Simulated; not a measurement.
Molecular dynamics on a 2×2×2 supercell (16 atoms) of CdS (rocksalt), relaxed with r2SCAN. Forces come from PBEsol in a PAW code: Langevin thermostat and barostat (NPT), 2200 K, steps of 3 fs. Spin polarisation is off, nuclei are classical, and the run is far too short for thermal averages. The structure comes from a prototype and may be hypothetical.

```yaml
crystal:
  lattice:
    - [0.0, 5.4535530884, 5.4535530884]
    - [5.4535530884, 0.0, 5.4535530884]
    - [5.4535530884, 5.4535530884, 0.0]
  atoms:
    - { symbol: Cd, position: [0.0, 0.0, 0.0] }
    - { symbol: S, position: [0.25, 0.25, 0.25] }
    - { symbol: Cd, position: [0.0, 0.0, 0.5] }
    - { symbol: S, position: [0.25, 0.25, 0.75] }
    - { symbol: Cd, position: [0.0, 0.5, 0.0] }
    - { symbol: S, position: [0.25, 0.75, 0.25] }
    - { symbol: Cd, position: [0.0, 0.5, 0.5] }
    - { symbol: S, position: [0.25, 0.75, 0.75] }
    - { symbol: Cd, position: [0.5, 0.0, 0.0] }
    - { symbol: S, position: [0.75, 0.25, 0.25] }
    - { symbol: Cd, position: [0.5, 0.0, 0.5] }
    - { symbol: S, position: [0.75, 0.25, 0.75] }
    - { symbol: Cd, position: [0.5, 0.5, 0.0] }
    - { symbol: S, position: [0.75, 0.75, 0.25] }
    - { symbol: Cd, position: [0.5, 0.5, 0.5] }
    - { symbol: S, position: [0.75, 0.75, 0.75] }
kpoints:
  mp_grid: { grid: [2, 2, 2] }
hamiltonian:
  xc: pbesol
scf:
  occupations: { method: fermi_dirac, width: 0.19 }
md:
  ensemble: npt_langevin
  temperature: 2200
  timestep: 3.0
  n_steps: 40
  initial_velocities: maxwell_boltzmann
  seed: 1637
```

Run as `dft run input.yaml --threads 4 --pin off --max-ram 3686MiB --backend cpu --events-out ev --progress --plain --runs-dir out`. It took 4 min on 4 threads of Arm Neoverse V1 (shared host); peak host memory 1.4 GiB.

Task: How do temperature and energy develop?

Result: The temperature starts at 2062 K, is lowest at step 14 (1077 K, 42 fs) and ends at 1696 K. The thermostat hasn't had time to restore it. The atoms start on their lattice sites with kinetic energy alone, so much of it first passes into potential energy.
```csv
step,t (fs),T (K),free energy F from step 0 (meV/atom),kinetic energy (meV/atom),pressure (GPa),volume (Å³/atom),largest force (eV/Å)
0,0,2062,0.0,266.6,-0.55,20.27,0.00
1,3,2095,1.3,270.8,-0.49,20.28,0.20
2,6,2068,4.9,267.3,-0.40,20.28,0.39
3,9,1984,10.4,256.4,-0.26,20.28,0.60
4,12,2030,18.1,262.5,0.03,20.29,0.86
5,15,1837,27.7,237.4,0.23,20.30,1.13
6,18,1904,38.7,246.1,0.67,20.31,1.41
7,21,1628,52.0,210.4,0.92,20.33,1.70
8,24,1527,67.6,197.4,1.31,20.35,2.01
9,27,1551,85.9,200.5,1.92,20.37,2.35
10,30,1245,104.7,160.9,2.29,20.39,2.65
11,33,1272,121.0,164.5,2.74,20.42,2.84
12,36,1146,133.2,148.2,2.94,20.45,2.89
13,39,1104,138.7,142.7,2.99,20.49,2.82
14,42,1077,139.5,139.3,2.90,20.53,2.77
15,45,1232,137.3,159.2,2.85,20.58,2.67
16,48,1235,132.7,159.6,2.64,20.63,2.47
17,51,1349,128.6,174.4,2.56,20.67,2.27
18,54,1450,124.5,187.4,2.51,20.69,2.07
19,57,1775,120.6,229.4,2.59,20.72,1.84
20,60,1748,117.9,225.9,2.46,20.75,1.66
21,63,1787,115.9,231.0,2.39,20.77,1.72
22,66,1822,115.1,235.5,2.36,20.79,1.67
23,69,1601,117.8,207.0,2.24,20.82,1.77
24,72,1666,124.6,215.3,2.37,20.85,2.29
25,75,1604,132.7,207.3,2.41,20.90,2.74
26,78,1609,138.7,208.0,2.46,20.93,3.04
27,81,1611,143.1,208.2,2.49,20.97,3.18
28,84,1544,147.5,199.6,2.48,21.01,3.10
29,87,1730,151.0,223.6,2.59,21.06,2.73
30,90,1745,155.9,225.5,2.61,21.11,2.39
31,93,1601,164.6,206.9,2.57,21.16,2.88
32,96,1494,174.6,193.1,2.52,21.22,3.25
33,99,1780,183.4,230.0,2.67,21.28,3.45
34,102,1850,190.1,239.1,2.57,21.34,3.71
35,105,1854,193.2,239.6,2.33,21.40,3.67
36,108,1564,192.3,202.1,1.81,21.45,3.41
37,111,1623,188.3,209.8,1.44,21.51,3.05
38,114,1675,183.9,216.5,1.07,21.57,2.67
39,117,1773,180.3,229.1,0.75,21.64,2.30
40,120,1696,178.7,219.2,0.39,21.71,1.98
```

Positions (Å) and forces (eV/Å) at step 40:
```
cell (Å): 0.000 5.579 5.579; 5.579 0.000 5.579; 5.579 5.579 0.000
Cd   0.254   0.288  -0.258     0.557  -1.047   0.472
S    2.978   2.226   2.582    -0.059   0.568   0.584
Cd   2.893   3.232  -0.105    -0.587  -0.515   0.808
S    5.739   5.507   2.627    -1.896   0.333   0.452
Cd   2.509  -0.427   2.742     1.115   0.161  -0.780
S    5.888   2.748   5.986    -0.421   0.196  -0.669
Cd   5.341   2.256   3.134     0.151   0.560  -0.728
S    8.626   5.941   5.497    -0.241   0.012  -0.396
Cd  -0.026   2.842   2.849     0.176  -0.647   0.426
S    3.170   5.645   5.597    -0.251  -1.605  -0.209
Cd   2.889   5.762   2.376     0.420  -0.176   1.090
S    5.269   8.564   5.328     1.415   0.066  -0.097
Cd   3.300   2.954   5.231    -0.321   0.989  -0.112
S    5.915   5.346   8.134     0.122   0.251   0.190
Cd   5.936   5.860   5.434    -0.860   0.172  -0.139
S    7.776   8.132   8.765     0.678   0.684  -0.892
```
